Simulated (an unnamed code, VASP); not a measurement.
**W: VASP beside the unnamed code**

File INCAR:

```
SYSTEM = W
  ALGO = Normal
  EDIFF = 1E-6
  EDIFFG = -0.01
  ENCUT = 600
  GGA = PE
  IBRION = 2
  ISIF = 3
  ISMEAR = -1
  LASPH = .True.
  LCHARG = .False.
  LREAL = .False.
  LWAVE = .False.
  NELM = 60
  NSW = 80
  PREC = Accurate
  SIGMA = 0.1
```

File KPOINTS:

```
k-points
0
Gamma
  10 10 10
  0 0 0
```

Contents of POSCAR:

```
W
1.0
    0.0000000000      2.7760741367      2.7760741367
    2.7760741367      0.0000000000      2.7760741367
    2.7760741367      2.7760741367      0.0000000000
W
2
Direct
    0.1250000000      0.1250000000      0.1250000000
    0.8750000000      0.8750000000      0.8750000000
```

Input for the unnamed code:

```yaml
crystal:
  lattice:
    - [0.0, 2.7760741367, 2.7760741367]
    - [2.7760741367, 0.0, 2.7760741367]
    - [2.7760741367, 2.7760741367, 0.0]
  atoms:
    - { symbol: W, position: [0.125, 0.125, 0.125] }
    - { symbol: W, position: [0.875, 0.875, 0.875] }
hamiltonian:
  xc: pbe
  pseudopotentials:
    kind: paw
    paw:
      W: "pseudopotentials/W.paw"
basis:
  ecutwfc: 420
  fft_grid_basis: typed
kpoints:
  mp_grid: { grid: [10, 10, 10], shift: [0, 0, 0] }
magnetization:
  spin_polarized: false
scf:
  occupations: { method: fermi_dirac, width: 0.1 }
relax:
  max_steps: 60
  f_tol: 0.01
  cell: {}
output:
  write_density: true
  write_potential: true
  elf: true
  volumetric_format: npy
```

The cell was built by a generator and needn't be a form met in nature.

Alike in both runs: task relaxation of cell and atoms; functional PBE; k mesh 10 × 10 × 10; occupations fermi-dirac, width 0.1 eV; no spin polarisation.

```csv
,VASP,unnamed code
version,VASP 6.6.1,unnamed code
potentials or method,"VASP PAW PBE potentials, release 64 (W_sv)","plane waves (420 eV) with PAW, scalar-relativistic"
plane-wave cutoff (eV),600,420
valence electrons in the cell,28,28
```

The unnamed code gave:

```
relaxed volume (Å³/atom)                                     : 24.80
relaxed cell length with the largest relative difference (Å) : 4.124
energy change over the relaxation (meV/atom)                 : -220
```

Which values does VASP return?

Relaxed volume (Å³/atom): 24.89; relaxed cell length with the largest relative difference (Å): 4.129; energy change over the relaxation (meV/atom): -239.

Caveats: the volume moved by over 15 % (VASP). The runs have no spin-orbit coupling, so splittings on W are missing.

Run times:

|  | VASP | unnamed code |
| --- | --- | --- |
| wall time | not given | 14 s |
| run on | 1 core | 1 thread |
| processor | Intel Xeon 6975P-C (Granite Rapids) | Intel Xeon Platinum 8259CL (Skylake/Cascade Lake) |
| launch command | `mpirun -np 1 vasp_std > vasp.out` | `dft run input.yaml --threads 1 --pin off --max-ram 3584MiB --backend cpu --events-out ev --progress --plain --runs-dir out` |

Each time is that of a single run on a host shared with other jobs, which can slow it. The unnamed code's time covers its whole relaxation, of 5 steps. The unnamed code was a development build.
